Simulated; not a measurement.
Method: DFT PBE, scalar-relativistic, plane waves, PAW. All cells share a 420 eV cutoff and Γ-centred k meshes spaced about 0.3 Å⁻¹ or finer (0.25 for metals, 2π included). No spin polarisation.

Temperature and zero-point effects are left out.

Two forms of K3Li3P2 were relaxed alike.

A.

Space group Fmm2 (No. 42). a = 10.698 Å, b = 12.496 Å, c = 9.174 Å, α = 90.00°, β = 90.00°, γ = 90.00°
```json
{"atom": "K", "site": "8b", "symmetry": "..2", "x": "0.7500", "y": "0.2500", "z": "0.5524"}
{"atom": "K", "site": "4a", "symmetry": "mm2", "x": "0.0000", "y": "0.0000", "z": "0.2607"}
{"atom": "Li", "site": "8d", "symmetry": ".m.", "x": "0.7078", "y": "0.0000", "z": "0.3665"}
{"atom": "Li", "site": "4a", "symmetry": "mm2", "x": "0.0000", "y": "0.0000", "z": "0.6281"}
{"atom": "P", "site": "8d", "symmetry": ".m.", "x": "0.7782", "y": "0.0000", "z": "0.6102"}
```

B.

Space group R32:H (No. 155). a = 7.788 Å, b = 7.788 Å, c = 14.847 Å, α = 90.00°, β = 90.00°, γ = 120.00°
```tsv
atom	site	symmetry	x	y	z
K	9d	.2	0.9893	0.3333	0.3333
Li	9e	.2	0.9141	0.6667	0.1667
P	6c	3.	0.3333	0.6667	0.8562
```

Task: Which form is favoured at zero pressure, and by what margin per atom?

Result: B is lower, by 14 meV/atom. A has space group Fmm2 (No. 42), 38.3 Å³/atom and no gap on its mesh; B has space group R32 (No. 155), 32.5 Å³/atom and a gap of 0.53 eV. Counting K or Li atoms around P (for each partner element, those within 1.25 times its shortest distance or 1.15 times the sum of covalent radii, where it is the nearest in units of that sum or under 1.3), A has P 6 and B has P 9. The denser one is the lower, and pressure would at first widen the difference. Both come from trial cells of a structure search, whose lowest cell (R-3m, 27.0 Å³/atom) lies 73 meV/atom below the lower of the two.

Kohn–Sham gaps at this level usually fall short of measured ones. With atoms moved at random, B came back. A had no clear such test and can be a saddle point. Some structure types and database cells were kept out of the candidates from the start, so a known form may be missing.

Run times: 3 of the runs behind this (PBE cell relaxation; inputs of 8 atoms) took 48 s to 2.5 min of wall time each, on one thread of Arm Neoverse V2. Launch command: `dft run input.yaml --threads 1 --pin off --max-ram 2560MiB --backend cpu --events-out ev --progress --plain --runs-dir out`. The hosts were shared, so the times are rough. The program was a development build.
